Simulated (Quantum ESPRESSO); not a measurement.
# AlN(10-10), stepped through the number of layers, part 7 of 10

What law, if any, do the results for AlN(10-10) follow against the number of layers?

Quantum ESPRESSO 7.5; plane-wave DFT, PBE, GBRV ultrasoft pseudopotentials.

So far. Step 11 (Electrostatic potential, 2 layers): The slope in the vacuum is 0.100 eV/Å for an applied 0.10 V/Å, as it should be. Step 13 (Relaxing the ions, 3 layers): The relaxation lowers the energy by 90 meV an atom.

**17. Relaxation with pw.x, 6 layers**

System of this step: AlN(10-10), 6 layers. The cell holds 24 atoms: 12 Al and 12 N. Its edges and angles: a = 3.132 Å, b = 5.023 Å, c = 30.474 Å, α = 90.0°, β = 90.0°, γ = 90.0°. It derives from AlN. Vacuum lies along c.

m4.relax.in

```
&control
  prefix = 'm4.relax'
  outdir = './out'
  pseudo_dir = './pseudo'
  nstep = 90
  forc_conv_thr = 6e-05
  calculation = 'relax'
  etot_conv_thr = 1e-07
/
&system
  ibrav = 0
  nat = 24
  ntyp = 2
  ecutwfc = 40
  ecutrho = 200
  occupations = 'fixed'
/
&electrons
  conv_thr = 1e-10
  mixing_beta = 0.4
  electron_maxstep = 120
/
&ions
/
ATOMIC_SPECIES
  Al  26.9815  al_pbe_v1.uspp.F.UPF
  N   14.0070  n_pbe_v1.2.uspp.F.UPF
CELL_PARAMETERS angstrom
  3.13182983500000 0.00000000000000 0.00000000000000
  0.00000000000000 5.02319053700000 0.00000000000000
  0.00000000000000 0.00000000000000 30.47418241171616
ATOMIC_POSITIONS crystal
  Al  0.500000000000 0.500000000000 0.262666684361
  N   0.500000000000 0.882000000000 0.262666684361
  Al  0.000000000000 0.000000000000 0.292333348805
  N   0.000000000000 0.382000000000 0.292333348805
  Al  0.000000000000 0.500000000000 0.351666677728
  N   0.000000000000 0.882000000000 0.351666677728
  Al  0.500000000000 0.000000000000 0.381333342172
  N   0.500000000000 0.382000000000 0.381333342172
  Al  0.500000000000 0.500000000000 0.440666671095
  N   0.500000000000 0.882000000000 0.440666671095
  Al  0.000000000000 0.000000000000 0.470333335538
  N   0.000000000000 0.382000000000 0.470333335538
  Al  0.000000000000 0.500000000000 0.529666664462
  N   0.000000000000 0.882000000000 0.529666664462
  Al  0.500000000000 0.000000000000 0.559333328905
  N   0.500000000000 0.382000000000 0.559333328905
  Al  0.500000000000 0.500000000000 0.618666657828
  N   0.500000000000 0.882000000000 0.618666657828
  Al  0.000000000000 0.000000000000 0.648333322272
  N   0.000000000000 0.382000000000 0.648333322272
  Al  0.000000000000 0.500000000000 0.707666651195
  N   0.000000000000 0.882000000000 0.707666651195
  Al  0.500000000000 0.000000000000 0.737333315639
  N   0.500000000000 0.382000000000 0.737333315639
K_POINTS automatic
  6 4 1 0 0 0
```

Started as:

```bash
$ OMP_NUM_THREADS=1 mpirun -n 4 pw.x -nk 2 -in m4.relax.in > m4.relax.out
```

Log:

```text
[banner, memory and clock lines left out]
Program PWSCF v.7.5 starts
[...]
Message from routine setup:
[...]
number of electrons       =        96.00
     number of Kohn-Sham states=           48
     kinetic-energy cutoff     =      40.0000  Ry
     charge density cutoff     =     200.0000  Ry
[...]
number of k points=    12
[...]
Dense  grid:   154631 G-vectors     FFT dimensions: (  27,  48, 270)
[...]
negative rho (up, down):  2.962E-04 0.000E+00
     Starting wfcs are   96 randomized atomic wfcs
[...]
negative rho (up, down):  3.315E-04 0.000E+00
[...]
estimated scf accuracy    <       8.23311986 Ry
[...]
negative rho (up, down):  5.252E-04 0.000E+00
[...]
estimated scf accuracy    <       0.29337274 Ry
[...]
negative rho (up, down):  6.358E-04 0.000E+00
[...]
estimated scf accuracy    <       0.13687825 Ry
[...]
negative rho (up, down):  7.240E-04 0.000E+00
[...]
estimated scf accuracy    <       0.13516526 Ry
[...]
negative rho (up, down):  8.213E-04 0.000E+00
[...]
estimated scf accuracy    <       0.05659809 Ry
[...]
negative rho (up, down):  8.357E-04 0.000E+00
[...]
estimated scf accuracy    <       0.00606810 Ry
[...]
negative rho (up, down):  8.572E-04 0.000E+00
[...]
estimated scf accuracy    <       0.00217590 Ry
[...]
negative rho (up, down):  8.668E-04 0.000E+00
[...]
estimated scf accuracy    <       0.00006058 Ry
[...]
negative rho (up, down):  8.747E-04 0.000E+00
[...]
estimated scf accuracy    <       0.00001243 Ry
[...]
negative rho (up, down):  8.805E-04 0.000E+00
[...]
estimated scf accuracy    <       0.00000794 Ry
[...]
negative rho (up, down):  8.827E-04 0.000E+00
[...]
estimated scf accuracy    <       0.00000235 Ry
[...]
negative rho (up, down):  8.840E-04 0.000E+00
[...]
estimated scf accuracy    <       0.00000103 Ry
[...]
negative rho (up, down):  8.848E-04 0.000E+00
[...]
estimated scf accuracy    <       0.00000024 Ry
[...]
negative rho (up, down):  8.852E-04 0.000E+00
[...]
estimated scf accuracy    <          6.8E-09 Ry
[...]
negative rho (up, down):  8.855E-04 0.000E+00
[...]
estimated scf accuracy    <          7.3E-10 Ry
[...]
negative rho (up, down):  8.856E-04 0.000E+00
[...]
estimated scf accuracy    <          4.3E-10 Ry
[...]
negative rho (up, down):  8.859E-04 0.000E+00
[...]
highest occupied level (ev):     1.7304
!    total energy              =    -324.22595984 Ry
     estimated scf accuracy    <          3.6E-11 Ry
[...]
one-electron contribution =   -4363.16035258 Ry
     hartree contribution      =    2222.27477481 Ry
     xc contribution           =    -117.95306160 Ry
     ewald contribution        =    1934.61267952 Ry
     convergence has been achieved in  17 iterations
     negative rho (up, down):  8.859E-04 0.000E+00
[...]
Total force =     0.206417     Total SCF correction =     0.000014
[...]
negative rho (up, down):  1.042E-03 0.000E+00
[...]
negative rho (up, down):  9.707E-04 0.000E+00
[...]
estimated scf accuracy    <       0.00765802 Ry
[...]
negative rho (up, down):  9.351E-04 0.000E+00
[...]
estimated scf accuracy    <       0.00206543 Ry
[...]
negative rho (up, down):  9.037E-04 0.000E+00
[...]
estimated scf accuracy    <       0.00017226 Ry
[...]
negative rho (up, down):  8.976E-04 0.000E+00
[...]
estimated scf accuracy    <       0.00006649 Ry
[...]
negative rho (up, down):  8.938E-04 0.000E+00
[...]
estimated scf accuracy    <       0.00001336 Ry
[...]
negative rho (up, down):  8.932E-04 0.000E+00
[...]
estimated scf accuracy    <       0.00000988 Ry
[...]
negative rho (up, down):  8.933E-04 0.000E+00
[...]
estimated scf accuracy    <       0.00000267 Ry
[...]
negative rho (up, down):  8.935E-04 0.000E+00
[...]
estimated scf accuracy    <       0.00000043 Ry
[...]
negative rho (up, down):  8.936E-04 0.000E+00
[...]
estimated scf accuracy    <       0.00000005 Ry
[...]
negative rho (up, down):  8.936E-04 0.000E+00
[...]
estimated scf accuracy    <       0.00000003 Ry
[...]
negative rho (up, down):  8.937E-04 0.000E+00
[...]
estimated scf accuracy    <          4.6E-10 Ry
[...]
negative rho (up, down):  8.937E-04 0.000E+00
[...]
estimated scf accuracy    <          1.7E-10 Ry
[...]
negative rho (up, down):  8.938E-04 0.000E+00
[...]
highest occupied level (ev):     1.6208
!    total energy              =    -324.26220421 Ry
     estimated scf accuracy    <          3.9E-11 Ry
[...]
one-electron contribution =   -4363.27276154 Ry
     hartree contribution      =    2222.43611820 Ry
     xc contribution           =    -118.03559532 Ry
     ewald contribution        =    1934.61003445 Ry
     convergence has been achieved in  13 iterations
     negative rho (up, down):  8.938E-04 0.000E+00
[...]
Total force =     0.145570     Total SCF correction =     0.000012
[...]
negative rho (up, down):  1.021E-03 0.000E+00
[...]
negative rho (up, down):  9.580E-04 0.000E+00
[...]
estimated scf accuracy    <       0.00631441 Ry
[...]
negative rho (up, down):  9.293E-04 0.000E+00
[...]
estimated scf accuracy    <       0.00152560 Ry
[...]
negative rho (up, down):  9.016E-04 0.000E+00
[...]
estimated scf accuracy    <       0.00016182 Ry
[...]
negative rho (up, down):  8.959E-04 0.000E+00
[...]
estimated scf accuracy    <       0.00004708 Ry
[...]
negative rho (up, down):  8.934E-04 0.000E+00
[...]
estimated scf accuracy    <       0.00000898 Ry
[...]
negative rho (up, down):  8.923E-04 0.000E+00
[...]
estimated scf accuracy    <       0.00000551 Ry
[...]
negative rho (up, down):  8.925E-04 0.000E+00
[...]
estimated scf accuracy    <       0.00000178 Ry
[...]
negative rho (up, down):  8.926E-04 0.000E+00
[...]
estimated scf accuracy    <       0.00000010 Ry
[...]
negative rho (up, down):  8.926E-04 0.000E+00
[...]
estimated scf accuracy    <       0.00000013 Ry
[...]
negative rho (up, down):  8.927E-04 0.000E+00
[...]
estimated scf accuracy    <       0.00000002 Ry
[...]
negative rho (up, down):  8.927E-04 0.000E+00
[...]
estimated scf accuracy    <          2.8E-10 Ry
[...]
negative rho (up, down):  8.927E-04 0.000E+00
[...]
highest occupied level (ev):     1.4872
!    total energy              =    -324.28549284 Ry
     estimated scf accuracy    <          3.3E-11 Ry
[...]
one-electron contribution =   -4363.02262468 Ry
     hartree contribution      =    2222.27031560 Ry
     xc contribution           =    -118.12583296 Ry
     ewald contribution        =    1934.59264920 Ry
     convergence has been achieved in  12 iterations
     negative rho (up, down):  8.927E-04 0.000E+00
[...]
Total force =     0.083726     Total SCF correction =     0.000011
[...]
negative rho (up, down):  1.439E-03 0.000E+00
[...]
negative rho (up, down):  1.151E-03 0.000E+00
[...]
estimated scf accuracy    <       0.00699770 Ry
[...]
negative rho (up, down):  1.039E-03 0.000E+00
[...]
estimated scf accuracy    <       0.00183688 Ry
[...]
negative rho (up, down):  9.413E-04 0.000E+00
[...]
estimated scf accuracy    <       0.00024484 Ry
[...]
negative rho (up, down):  9.245E-04 0.000E+00
[...]
estimated scf accuracy    <       0.00005775 Ry
[...]
negative rho (up, down):  9.212E-04 0.000E+00
[...]
estimated scf accuracy    <       0.00001112 Ry
[...]
negative rho (up, down):  9.202E-04 0.000E+00
[...]
estimated scf accuracy    <       0.00000475 Ry
[...]
negative rho (up, down):  9.206E-04 0.000E+00
[...]
estimated scf accuracy    <       0.00000029 Ry
[...]
negative rho (up, down):  9.209E-04 0.000E+00
[...]
estimated scf accuracy    <       0.00000014 Ry
[...]
negative rho (up, down):  9.211E-04 0.000E+00
[...]
estimated scf accuracy    <       0.00000002 Ry
[...]
negative rho (up, down):  9.212E-04 0.000E+00
[...]
estimated scf accuracy    <       0.00000002 Ry
[...]
negative rho (up, down):  9.213E-04 0.000E+00
[...]
estimated scf accuracy    <          2.0E-10 Ry
[...]
negative rho (up, down):  9.213E-04 0.000E+00
[...]
estimated scf accuracy    <          3.5E-10 Ry
[...]
negative rho (up, down):  9.214E-04 0.000E+00
[...]
highest occupied level (ev):     1.2853
!    total energy              =    -324.29706749 Ry
     estimated scf accuracy    <          2.0E-11 Ry
[...]
one-electron contribution =   -4362.75996367 Ry
     hartree contribution      =    2221.90086405 Ry
     xc contribution           =    -118.23637143 Ry
     ewald contribution        =    1934.79840356 Ry
     convergence has been achieved in  13 iterations
     negative rho (up, down):  9.214E-04 0.000E+00
[...]
Total force =     0.059753     Total SCF correction =     0.000005
[...]
negative rho (up, down):  9.790E-04 0.000E+00
[...]
negative rho (up, down):  9.519E-04 0.000E+00
[...]
estimated scf accuracy    <       0.00048876 Ry
[...]
negative rho (up, down):  9.395E-04 0.000E+00
[...]
estimated scf accuracy    <       0.00005832 Ry
[...]
negative rho (up, down):  9.362E-04 0.000E+00
[...]
estimated scf accuracy    <       0.00001131 Ry
[...]
negative rho (up, down):  9.341E-04 0.000E+00
[...]
estimated scf accuracy    <       0.00000248 Ry
[...]
negative rho (up, down):  9.333E-04 0.000E+00
[...]
estimated scf accuracy    <       0.00000035 Ry
[...]
negative rho (up, down):  9.332E-04 0.000E+00
[...]
estimated scf accuracy    <       0.00000005 Ry
[...]
negative rho (up, down):  9.333E-04 0.000E+00
[...]
estimated scf accuracy    <          7.9E-09 Ry
[...]
negative rho (up, down):  9.333E-04 0.000E+00
[...]
estimated scf accuracy    <          1.6E-09 Ry
[...]
negative rho (up, down):  9.333E-04 0.000E+00
[...]
estimated scf accuracy    <          1.4E-10 Ry
[...]
negative rho (up, down):  9.334E-04 0.000E+00
[...]
highest occupied level (ev):     1.2789
!    total energy              =    -324.29947595 Ry
     estimated scf accuracy    <          3.0E-11 Ry
[...]
one-electron contribution =   -4363.13148903 Ry
     hartree contribution      =    2221.95147497 Ry
     xc contribution           =    -118.24333177 Ry
     ewald contribution        =    1935.12386988 Ry
     convergence has been achieved in  10 iterations
     negative rho (up, down):  9.334E-04 0.000E+00
[...]
Total force =     0.031712     Total SCF correction =     0.000006
[...]
negative rho (up, down):  9.911E-04 0.000E+00
[...]
negative rho (up, down):  9.622E-04 0.000E+00
[...]
estimated scf accuracy    <       0.00052517 Ry
[...]
negative rho (up, down):  9.519E-04 0.000E+00
[...]
estimated scf accuracy    <       0.00006885 Ry
[...]
negative rho (up, down):  9.470E-04 0.000E+00
[...]
estimated scf accuracy    <       0.00001319 Ry
[...]
negative rho (up, down):  9.451E-04 0.000E+00
[...]
estimated scf accuracy    <       0.00000276 Ry
[...]
negative rho (up, down):  9.443E-04 0.000E+00
[...]
estimated scf accuracy    <       0.00000050 Ry
[...]
negative rho (up, down):  9.443E-04 0.000E+00
[...]
estimated scf accuracy    <       0.00000008 Ry
[...]
negative rho (up, down):  9.444E-04 0.000E+00
[...]
estimated scf accuracy    <       0.00000002 Ry
[...]
negative rho (up, down):  9.445E-04 0.000E+00
[...]
estimated scf accuracy    <          7.2E-09 Ry
[...]
negative rho (up, down):  9.445E-04 0.000E+00
[...]
estimated scf accuracy    <          2.2E-09 Ry
[...]
negative rho (up, down):  9.446E-04 0.000E+00
[...]
highest occupied level (ev):     1.2650
!    total energy              =    -324.30088198 Ry
     estimated scf accuracy    <          5.7E-11 Ry
[...]
one-electron contribution =   -4365.03566671 Ry
     hartree contribution      =    2222.75719762 Ry
     xc contribution           =    -118.25533713 Ry
     ewald contribution        =    1936.23292424 Ry
     convergence has been achieved in  10 iterations
     negative rho (up, down):  9.446E-04 0.000E+00
[...]
Total force =     0.022257     Total SCF correction =     0.000019
[...]
negative rho (up, down):  9.428E-04 0.000E+00
[...]
negative rho (up, down):  9.426E-04 0.000E+00
[...]
estimated scf accuracy    <       0.00000079 Ry
[...]
negative rho (up, down):  9.425E-04 0.000E+00
[...]
estimated scf accuracy    <       0.00000010 Ry
[...]
negative rho (up, down):  9.424E-04 0.000E+00
[...]
estimated scf accuracy    <       0.00000002 Ry
[...]
negative rho (up, down):  9.424E-04 0.000E+00
[...]
estimated scf accuracy    <          2.9E-09 Ry
[...]
negative rho (up, down):  9.423E-04 0.000E+00
[...]
estimated scf accuracy    <          6.1E-10 Ry
[...]
negative rho (up, down):  9.423E-04 0.000E+00
[...]
estimated scf accuracy    <          9.6E-11 Ry
[...]
negative rho (up, down):  9.423E-04 0.000E+00
[...]
estimated scf accuracy    <          6.4E-12 Ry
[...]
negative rho (up, down):  9.423E-04 0.000E+00
[...]
highest occupied level (ev):     1.2263
!    total energy              =    -324.30281356 Ry
     estimated scf accuracy    <          1.4E-12 Ry
[...]
one-electron contribution =   -4416.86986339 Ry
     hartree contribution      =    2248.52351428 Ry
     xc contribution           =    -118.32992420 Ry
     ewald contribution        =    1962.37345974 Ry
     convergence has been achieved in   8 iterations
     negative rho (up, down):  9.423E-04 0.000E+00
[...]
Total force =     0.000637     Total SCF correction =     0.000002
[...]
negative rho (up, down):  9.426E-04 0.000E+00
[...]
negative rho (up, down):  9.425E-04 0.000E+00
[...]
estimated scf accuracy    <       0.00000068 Ry
[...]
negative rho (up, down):  9.424E-04 0.000E+00
[...]
estimated scf accuracy    <       0.00000008 Ry
[...]
negative rho (up, down):  9.423E-04 0.000E+00
[...]
estimated scf accuracy    <       0.00000002 Ry
[...]
negative rho (up, down):  9.422E-04 0.000E+00
[...]
estimated scf accuracy    <          2.5E-09 Ry
[...]
negative rho (up, down):  9.422E-04 0.000E+00
[...]
estimated scf accuracy    <          5.3E-10 Ry
[...]
negative rho (up, down):  9.422E-04 0.000E+00
[...]
estimated scf accuracy    <          9.2E-11 Ry
[...]
negative rho (up, down):  9.422E-04 0.000E+00
[...]
estimated scf accuracy    <          6.8E-12 Ry
[...]
negative rho (up, down):  9.422E-04 0.000E+00
[...]
```

The job ended after 26 min (4 MPI ranks of Arm Neoverse V1, shared host; peak memory 0.71 GiB).

Step by step (22 of 30):

```
step  energy less that of the first step (eV)  largest force (eV/Å)
   1                                   0.0000                2.6904
   2                                  -0.4931                2.0952
   4                                  -0.9675                0.8199
   5                                  -1.0002                0.3389
   7                                  -1.0283                0.2494
   8                                  -1.0353                0.1192
   9                                  -1.0379                0.1025
  11                                  -1.0406                0.0475
  12                                  -1.0416                0.0563
  13                                  -1.0424                0.0459
  15                                  -1.0437                0.0337
  16                                  -1.0440                0.0276
  18                                  -1.0448                0.0370
  19                                  -1.0452                0.0345
  20                                  -1.0455                0.0231
  22                                  -1.0456                0.0094
  23                                  -1.0456                0.0080
  24                                  -1.0456                0.0069
  26                                  -1.0457                0.0025
  27                                  -1.0457                0.0018
  29                                  -1.0457                0.0021
  30                                  -1.0457                0.0017
```

The atoms that moved most (Å):

| atom | dx | dy | dz | length |
| --- | --- | --- | --- | --- |
| Al1 | 0.000 | 0.131 | 0.262 | 0.293 |
| Al23 | 0.000 | 0.131 | -0.262 | 0.293 |
| Al3 | 0.000 | -0.033 | -0.084 | 0.090 |
| Al21 | 0.000 | -0.033 | 0.084 | 0.090 |
| N2 | 0.000 | -0.027 | 0.046 | 0.053 |
| N24 | 0.000 | -0.027 | -0.046 | 0.053 |
| Al5 | 0.000 | 0.012 | 0.040 | 0.041 |
| Al19 | 0.000 | 0.012 | -0.040 | 0.041 |

The relaxed structure:

```cif
data_structure
_symmetry_space_group_name_H-M 'P 1'
_symmetry_Int_Tables_number 1
_cell_length_a 3.1318
_cell_length_b 5.0232
_cell_length_c 30.4742
_cell_angle_alpha 90.000
_cell_angle_beta 90.000
_cell_angle_gamma 90.000
_cell_volume 479.41
loop_
_atom_site_label
_atom_site_type_symbol
_atom_site_fract_x
_atom_site_fract_y
_atom_site_fract_z
_atom_site_occupancy
Al1 Al 0.50000 0.52599 0.27127 1
N2 N 0.50000 0.87668 0.26418 1
Al3 Al 0.00000 0.99342 0.28959 1
N4 N 0.00000 0.37489 0.29202 1
Al5 Al 0.00000 0.50230 0.35296 1
N6 N 0.00000 0.88109 0.35177 1
Al7 Al 0.50000 0.99727 0.38086 1
N8 N 0.50000 0.38002 0.38135 1
Al9 Al 0.50000 0.49989 0.44091 1
N10 N 0.50000 0.88077 0.44068 1
Al11 Al 0.00000 0.99907 0.47021 1
N12 N 0.00000 0.38061 0.47033 1
Al13 Al 0.00000 0.49907 0.52979 1
N14 N 0.00000 0.88061 0.52967 1
Al15 Al 0.50000 0.99989 0.55909 1
N16 N 0.50000 0.38077 0.55932 1
Al17 Al 0.50000 0.49727 0.61914 1
N18 N 0.50000 0.88002 0.61865 1
Al19 Al 0.00000 0.00230 0.64704 1
N20 N 0.00000 0.38109 0.64823 1
Al21 Al 0.00000 0.49342 0.71041 1
N22 N 0.00000 0.87489 0.70798 1
Al23 Al 0.50000 0.02599 0.72873 1
N24 N 0.50000 0.37668 0.73582 1
```

The relaxation lowers the energy by 44 meV an atom.

This step gave:

| Property | Result |
| --- | --- |
| free energy | -4412.3646 eV |
| valence top, on the run's zero | 1.228 eV |

[end of part 7 of 10]

[Logs are printed without paths, hosts, clocks, repeated set-up lines and the standing remarks that a program may print on its own settings, such as how far it seeks lower states.]

[Hosts, paths, dates, database ids (printed as entryN), source tags and the programs' standing remarks are cut or masked in the printed files.]

[Maps of the electrostatic potential energy from the unnamed code leave out the sawtooth potential of an applied field or a dipole correction, so their vacuum need not be flat; planar profiles and work functions include it.]
